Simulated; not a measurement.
input.yaml

```yaml
crystal:
  lattice:
    - [0.0, 1.9449117208, 1.9449117208]
    - [1.9449117208, 0.0, 1.9449117208]
    - [1.9449117208, 1.9449117208, 0.0]
  atoms:
    - { symbol: Re, position: [0.0, 0.0, 0.0] }
hamiltonian:
  xc: pbesol
  pseudopotentials:
    kind: paw
    paw:
      Re: "pseudopotentials/Re.paw"
basis:
  ecutwfc: 420
  fft_grid_basis: typed
kpoints:
  mp_grid: { grid: [14, 14, 14], shift: [0, 0, 0] }
magnetization:
  spin_polarized: false
scf:
  occupations: { method: fermi_dirac, width: 0.1 }
relax:
  max_steps: 60
  f_tol: 0.01
  cell: {}
output:
  write_density: true
  write_potential: true
  elf: true
  volumetric_format: npy
```

and its output:

```
Warning: the record states the generating functional pbe (its physics header spells it `PBE`), which answers neither for hamiltonian.xc's functional nor for the pbesol family's — results may be inconsistent (PPs are generated against a specific XC)
Engine: dft, x86_64-unknown-linux-gnu
Pseudopotentials: kind: paw
Pseudopotential: Re, paw, valence charge 15, recommended cutoff 420 eV (normal) 
Functional definition: PBEsol
  exchange = pbesol_x
  correlation = pbesol_c
Crystal: 1 atoms, lattice volume = 14.714 Å³
Basis set: ecut = 420 eV, 283 PW (Γ), exchange–correlation on 40×40×40 points (8 copies of the dense FFT grid, shifted against one another)
Bands: 12, of which v1, the nominal top of the filled ones, is band 8 counted from 1 (7 counted from 0)
Symmetry: 48 space group operations
Space group: Fm-3m (ITA 225), of the structure as read, at distance tolerance 2.5e-5 Å
k-points: 104 of 2744
Non-local potential: Re, projectors of the file, l = 0: 3, l = 1: 2, l = 2: 2, l = 3: 1
PAW form: soft (Blöchl's): semilocal exchange-correlation on the pseudo side does not see the compensation charge
PAW frozen core: Re, regenerated for the run's functional, and the local potential with it (the file was generated under x = pbe(κ = 0.804, μ = 0.2195149727645171), c = pbe(β = 0.06672455060314922))
PAW one-centre angular grid: Re, 590 points (default); XC on 64 Gauss nodes
Initial density: superposition of atomic densities (neutral atoms: chi_scale 0, normalization atom), corrected by the library's trained network
Initial wavefunctions: pseudopotential atomic-orbital guess
Functional: x = pbesol(κ = 0.804, μ = 0.12345679012345678), c = pbesol(β = 0.046)
SCF iter   1: F=—  HF=-10737.190044 eV  |F-HF|=—  |Δ(HF+E_count)|=         —  Δρ=5.99e-3  dr2=1.27e-3  ethr=1.77e-3  ⟨swp⟩=5.0  Hψ=6614  notcnv=0
SCF iter   2: F=—  HF=-10737.190365 eV  |F-HF|=—  |Δ(HF+E_count)|=   3.20e-4  Δρ=3.00e-3  dr2=2.93e-4  ethr=8.49e-6  ⟨swp⟩=1.5  Hψ=2244  notcnv=0
SCF iter   3: F=—  HF=-10737.190507 eV  |F-HF|=—  |Δ(HF+E_count)|=   1.43e-4  Δρ=1.73e-4  dr2=1.37e-6  ethr=1.96e-6  ⟨swp⟩=1.0  Hψ=1243  notcnv=0
SCF iter   4: F=—  HF=-10737.190504 eV  |F-HF|=—  |Δ(HF+E_count)|=   3.07e-6  Δρ=3.73e-5  dr2=6.70e-8  ethr=9.14e-9  ⟨swp⟩=2.9  Hψ=2094  notcnv=0
iter 5 did not close the SCF: its close was put off for the readings that it lacked (scf_convergence_deferred on its scf_iter line)
SCF iter   5: F=-10737.190504 eV  HF=-10737.190504 eV  |F-HF|=8.91e-11  |Δ(HF+E_count)|=   8.85e-9  Δρ=2.64e-6  dr2=3.50e-10  ethr=4.47e-10  ⟨swp⟩=1.7  Hψ=1575  notcnv=0
SCF iter   6: F=-10737.190504 eV  HF=-10737.190504 eV  |F-HF|=3.64e-12  |Δ(HF+E_count)|=  6.91e-11  Δρ=4.18e-7  dr2=6.79e-12  ethr=2.33e-12  ⟨swp⟩=4.2  Hψ=5585  notcnv=0
SCF 1 converged in 6 iterations: F = -10737.190504 eV  dr2 = 6.79e-12
relax step   1: F+E_penalty+E_count = -10737.19050432 eV  Δ(F+E_penalty+E_count) = +0.000e0 eV  max|allowed force component| = 0.000e0 eV/Å  Δτ_max = 0.0000 Å  P = -2.797 GPa  Ω = 14.714 Å³  (6 SCF iters, accepted)
...
Initial wavefunctions: pseudopotential atomic-orbital guess (no wavefunctions were taken with the density)
iter 1 solved again at ethr=3.79e-8 eV; its pass at ethr=3.10e-3 eV (dr2=5.69e-6 eV) is discarded
SCF iter   1: F=—  HF=-10737.191444 eV  |F-HF|=—  |Δ(HF+E_count)|=         —  Δρ=2.72e-5  dr2=1.57e-8  ethr=3.79e-8  ⟨swp⟩=3.0  Hψ=9855  notcnv=0
SCF iter   2: F=—  HF=-10737.191442 eV  |F-HF|=—  |Δ(HF+E_count)|=   1.79e-6  Δρ=1.25e-5  dr2=2.86e-9  ethr=1.05e-10  ⟨swp⟩=2.4  Hψ=1956  notcnv=0
SCF iter   3: F=—  HF=-10737.191442 eV  |F-HF|=—  |Δ(HF+E_count)|=  3.17e-10  Δρ=1.13e-6  dr2=3.59e-11  ethr=1.90e-11  ⟨swp⟩=3.0  Hψ=2011  notcnv=0
SCF iter   4: F=-10737.191442 eV  HF=-10737.191442 eV  |F-HF|=1.82e-12  |Δ(HF+E_count)|=  2.36e-11  Δρ=3.02e-7  dr2=2.57e-12  ethr=1.00e-12  ⟨swp⟩=5.1  Hψ=4463  notcnv=0
SCF 5 converged in 4 iterations: F = -10737.191442 eV  dr2 = 2.57e-12
relax step   5: F+E_penalty+E_count = -10737.19144180 eV  Δ(F+E_penalty+E_count) = +1.099e-4 eV  max|allowed force component| = 0.000e0 eV/Å  Δτ_max = 0.0000 Å  P = +0.000 GPa  Ω = 14.606 Å³  stress off target by 2.37e-4 GPa  SCF on the basis re-selected at this cell (its energy is not comparable with the rows above)  (4 SCF iters)
basis re-selected at this cell: Δ(F+E_penalty+E_count) = +1.099e-4 eV, ΔP = -0.001 GPa vs the last step (what re-selecting the basis moved, of the pressure what is left beyond the Pulay correction that the steps carried, after the strain that the cell walked since its last selection, with what the two solves' SCF thresholds leave and, on support functions, any second-order correction that the steps lacked; it is no measure of the basis error at this ecutwfc). This SCF's stress stands 2.37e-4 GPa from its target on what of the cell is left free (relax.cell.stress_tol is 5.00e-2 GPa) and its largest allowed force component is 0.00e0 eV/Å (relax.f_tol is 1.00e-2 eV/Å): within both
SCF converged after 4 iterations
Free energy (F): -10737.191442 eV
Harris-Foulkes:  -10737.191442 eV  (|F-HF|=1.82e-12)
Internal energy: -10737.159433 eV  (E = F + TS)
E sigma→0 (E₀):  -10737.175438 eV
Entropy (-TS):   -0.032008 eV (-32.008 meV/atom)
Fermi energy:    24.287562 eV
--- Per-component energies (eV) ---
  E_band       = -70.856684
  E_kinetic    = 542.021383
  E_local      = -753.590299  (includes V_loc(G=0)·N_el)
  E_nonlocal   = 50.791605
  E_hartree    = 269.971165
  E_xc         = -401.546497
  E_vxc        = -304.424682  (∫ρ·V_xc dr)
  E_paw        = -8530.947781  (= ΣΔE_a)
  E_vpaw       = -145.596971  (= ΣTr[D̂ρ^β])
  E_aug_tail   = -0.000076  (compensation charges beyond the density's cutoff)
  E_ewald      = -1914.092194
  E_core_change = 0.233262  (= ΣΔE_core)
  E_smearing   = -0.032008  (= −TS)
  E_closure    = 0.000000  (closes the sum)
  Σ components = -10737.191442   (vs F -10737.191442, Δ=0.00e0)
--- Forces (eV/Å), atoms counted from 1 ---
  atom   1  Re     0.00000000     0.00000000    -0.00000000
  max |Σ_I F_I| component: 1.64e-31 eV/Å
--- Stress (GPa, compression-positive) ---
        0.000237      -0.000000      -0.000000
       -0.000000       0.000237      -0.000000
       -0.000000      -0.000000       0.000237
  P = ⅓ Tr σ = 0.0002 GPa (0.002 kbar)
--- Band table (eV; the first three rows and the last of 104) ---
  k-point 0: bands = ["-55.7251", "-16.9846", "-16.9846", "-16.9846", "14.0916", "22.3562", "22.3562", "22.3562", "25.5938", "25.5938", "37.3079", "42.8931"]
  k-point 1: bands = ["-55.7191", "-17.0512", "-16.9932", "-16.9932", "14.3338", "22.1907", "22.4671", "22.4671", "25.5008", "25.5008", "37.7715", "41.9190"]
  k-point 2: bands = ["-55.7023", "-17.2349", "-17.0171", "-17.0171", "15.0117", "21.8114", "22.7225", "22.7225", "25.3444", "25.3444", "38.8596", "40.4124"]
  k-point 103: bands = ["-55.5630", "-17.8910", "-17.7303", "-17.4583", "19.0960", "20.3301", "21.8327", "24.6826", "28.9752", "34.3567", "34.4958", "35.5718"]
--- Relaxed structure (4 steps of the walk, 3 accepted, 1 SCFs on fresh bases) ---
  F+E_penalty+E_count = -10737.19144180 eV   max|allowed force component| = 0.000e0 eV/Å   (the final SCF, on the basis selected at the relaxed cell)
  cell:  # Å, volume = 14.6064 Å³
    - [-8.534748155100113e-34, 1.9401609082477274, 1.9401609082477274]
    - [1.9401609082477274, -1.0190744065791177e-34, 1.9401609082477274]
    - [1.9401609082477274, 1.9401609082477274, -6.369215041119482e-35]
  atoms:
    - { symbol: Re, position: [0.0, 0.0, 0.0] }
```

Time and hardware: the PBEsol relaxation behind this took 5.7 s of wall time on 2 threads of Intel Xeon Platinum 8259CL (Skylake/Cascade Lake). The host was shared with other jobs. The program was a development build.
